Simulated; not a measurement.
## Al2GaN3: from a guess to a relaxed structure

Level of theory: DFT PBE, scalar-relativistic, plane waves, PAW. Cutoff 420 eV, Gaussian smearing, Γ-centred meshes. Cell and atoms relax first on a coarse mesh, the cell is then made exact in the group found at 0.06 to 0.08 Å, and last on a converged mesh; the steps can't lower the symmetry of their start. No spin polarisation.

This trial cell of Al2GaN3 was written down by chemical analogy (P3m1, No. 156). Its size is a guess.

Space group P3m1 (No. 156). a = 3.199 Å, b = 3.199 Å, c = 7.799 Å, α = 90.00°, β = 90.00°, γ = 120.00°
```
atom  site  symmetry       x       y       z
  Al    1c       3m. 0.6667  0.3333  0.6667
  Al    1b       3m. 0.3333  0.6667  0.3333
  Ga    1a       3m. 0.0000  0.0000  0.0000
   N    1c       3m. 0.6667  0.3333  0.9167
   N    1b       3m. 0.3333  0.6667  0.5833
   N    1a       3m. 0.0000  0.0000  0.2500
```

The zero of energy is the elements' standard structures at the same level (N₂ as a molecule); no fitted shifts are applied.

Q: What does it relax into?

A: The symmetry stays P3m1 (No. 156). The volume per atom shrinks by 4.3 %, from 11.5 to 11.0 Å³. The shortest distance goes from 1.95 Å (Al–N and Ga–N) to 1.90 Å (Al–N). Conventional cell: a = 3.148 Å, c = 7.711 Å. Al on its first site has 4 N at 1.90–1.92 Å; Al on its second site is surrounded by 4 N at 1.91–1.92 Å; Ga has 4 N at 1.95–1.98 Å; N on its first site is surrounded by 1 Al at 1.90 Å and 3 Ga at 1.95 Å; N on its second site is surrounded by 4 Al at 1.91–1.92 Å; 1 more site not described.

```
Al Ga N
1.0
     3.14775    0.00000    0.00000
    -1.57387    2.72603    0.00000
     0.00000    0.00000    7.71139
Al Ga N
2 1 3
Direct
  0.66667 0.33333 0.66377
  0.33333 0.66667 0.33578
  0.00000 0.00000 0.00041
  0.66667 0.33333 0.90981
  0.33333 0.66667 0.58338
  0.00000 0.00000 0.25686
```

Q: Give its energy and gap.

A:

| Quantity | Value |
| --- | --- |
| Formation energy | −1.038 eV/atom |
| Gap on the 12×12×4 mesh of the 6-atom cell | 2.82 eV |

The last run used Gaussian smearing of 0.02 eV. Kohn–Sham gaps at this level usually fall short of measured ones. Symmetry constrained the relaxation, so the result can be a saddle point. Another cell of the same search, in Cmc2_1, lies 20 meV/atom lower, so this cell isn't the stable form at this level.

Cost: 3 of the runs behind this (PBE cell relaxation; inputs of 6 to 12 atoms) took 15 s to 4 min of wall time each, on one thread of Arm Neoverse N1. Launch command: `dft run input.yaml --threads 1 --pin off --max-ram 2560MiB --backend cpu --events-out ev --progress --plain --runs-dir out`. The hosts were shared, and the program was a development build.
